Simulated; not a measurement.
An input:

```yaml
crystal:
  lattice:
    - [0.0, 1.9597086665, 1.9597086665]
    - [1.9597086665, 0.0, 1.9597086665]
    - [1.9597086665, 1.9597086665, 0.0]
  atoms:
    - { symbol: Pt, position: [0.0, 0.0, 0.0] }
hamiltonian:
  xc: pbesol
  pseudopotentials:
    kind: paw
    paw:
      Pt: "pseudopotentials/Pt.paw"
basis:
  ecutwfc: 420
  fft_grid_basis: typed
kpoints:
  mp_grid: { grid: [23, 23, 23], shift: [0, 0, 0] }
magnetization:
  spin_polarized: false
scf:
  occupations: { method: fermi_dirac, width: 0.1 }
output:
  stress: true
```

and its output:

```
Warning: the record states the generating functional pbe (its physics header spells it `PBE`), which answers neither for hamiltonian.xc's functional nor for the pbesol family's — results may be inconsistent (PPs are generated against a specific XC)
Engine: dft, aarch64-unknown-linux-gnu
Pseudopotentials: kind: paw
Pseudopotential: Pt, paw, valence charge 18, recommended cutoff 420 eV (normal) 
Functional definition: PBEsol
  exchange = pbesol_x
  correlation = pbesol_c
Crystal: 1 atoms, lattice volume = 15.052 Å³
Basis set: ecut = 420 eV, 283 PW (Γ)
Bands: 13, of which v1, the nominal top of the filled ones, is band 9 counted from 1 (8 counted from 0)
Symmetry: 48 space group operations
Space group: Fm-3m (ITA 225), of the structure as read, at distance tolerance 2.5e-5 Å
k-points: 364 of 12167
Non-local potential: Pt, projectors of the file, l = 0: 3, l = 1: 2, l = 2: 2, l = 3: 1
PAW form: soft (Blöchl's): semilocal exchange-correlation on the pseudo side does not see the compensation charge
PAW frozen core: Pt, regenerated for the run's functional, and the local potential with it (the file was generated under x = pbe(κ = 0.804, μ = 0.2195149727645171), c = pbe(β = 0.06672455060314922))
PAW one-centre angular grid: Pt, 590 points (default); XC on 64 Gauss nodes
Initial density: superposition of atomic densities (neutral atoms: chi_scale 0, normalization atom), corrected by the library's trained network
Initial wavefunctions: pseudopotential atomic-orbital guess
Functional: x = pbesol(κ = 0.804, μ = 0.12345679012345678), c = pbesol(β = 0.046)
SCF iter   1: F=—  HF=-12383.850221 eV  |F-HF|=—  |Δ(HF+E_count)|=         —  Δρ=6.57e-3  dr2=5.14e-3  ethr=1.77e-3  ⟨swp⟩=5.0  Hψ=26338  notcnv=0
SCF iter   2: F=—  HF=-12383.848766 eV  |F-HF|=—  |Δ(HF+E_count)|=   1.45e-3  Δρ=3.04e-3  dr2=1.00e-3  ethr=2.85e-5  ⟨swp⟩=1.3  Hψ=7984  notcnv=0
SCF iter   3: F=—  HF=-12383.848546 eV  |F-HF|=—  |Δ(HF+E_count)|=   2.20e-4  Δρ=3.76e-4  dr2=8.51e-6  ethr=5.56e-6  ⟨swp⟩=2.0  Hψ=6461  notcnv=0
SCF iter   4: F=—  HF=-12383.848554 eV  |F-HF|=—  |Δ(HF+E_count)|=   7.48e-6  Δρ=7.09e-5  dr2=1.92e-7  ethr=4.73e-8  ⟨swp⟩=2.8  Hψ=7892  notcnv=0
iter 5 did not close the SCF: its close was put off for the readings that it lacked (scf_convergence_deferred on its scf_iter line)
SCF iter   5: F=-12383.848554 eV  HF=-12383.848554 eV  |F-HF|=5.23e-9  |Δ(HF+E_count)|=   1.22e-7  Δρ=8.13e-6  dr2=8.35e-9  ethr=1.07e-9  ⟨swp⟩=2.1  Hψ=7931  notcnv=0
SCF iter   6: F=-12383.848554 eV  HF=-12383.848554 eV  |F-HF|=1.82e-12  |Δ(HF+E_count)|=   1.76e-9  Δρ=6.11e-7  dr2=1.88e-11  ethr=4.64e-11  ⟨swp⟩=2.0  Hψ=14250  notcnv=0
SCF 1 converged in 6 iterations: F = -12383.848554 eV  dr2 = 1.88e-11
SCF converged after 6 iterations
Free energy (F): -12383.848554 eV
Harris-Foulkes:  -12383.848554 eV  (|F-HF|=1.82e-12)
Internal energy: -12383.793488 eV  (E = F + TS)
E sigma→0 (E₀):  -12383.821021 eV
Entropy (-TS):   -0.055066 eV (-55.066 meV/atom)
Fermi energy:    23.298119 eV
--- Per-component energies (eV) ---
  E_band       = -130.895375
  E_kinetic    = 638.045955
  E_local      = -1460.631177  (includes V_loc(G=0)·N_el)
  E_nonlocal   = 202.942127
  E_hartree    = 541.143197
  E_xc         = -260.469058
  E_vxc        = -302.582738  (∫ρ·V_xc dr)
  E_paw        = -9316.312500  (= ΣΔE_a)
  E_vpaw       = -290.956295  (= ΣTr[D̂ρ^β])
  E_aug_tail   = 0.000198  (compensation charges beyond the density's cutoff)
  E_ewald      = -2728.799211
  E_core_change = 0.286981  (= ΣΔE_core)
  E_smearing   = -0.055066  (= −TS)
  E_closure    = 0.000000  (closes the sum)
  Σ components = -12383.848554   (vs F -12383.848554, Δ=0.00e0)
--- Stress (GPa, compression-positive) ---
        0.087978       0.000000      -0.000000
        0.000000       0.087978      -0.000000
       -0.000000      -0.000000       0.087978
  P = ⅓ Tr σ = 0.0880 GPa (0.880 kbar)
```

A run of the PBEsol equation of state behind this needed 1.8 s on 4 threads (processor not recorded). The program was a development build.
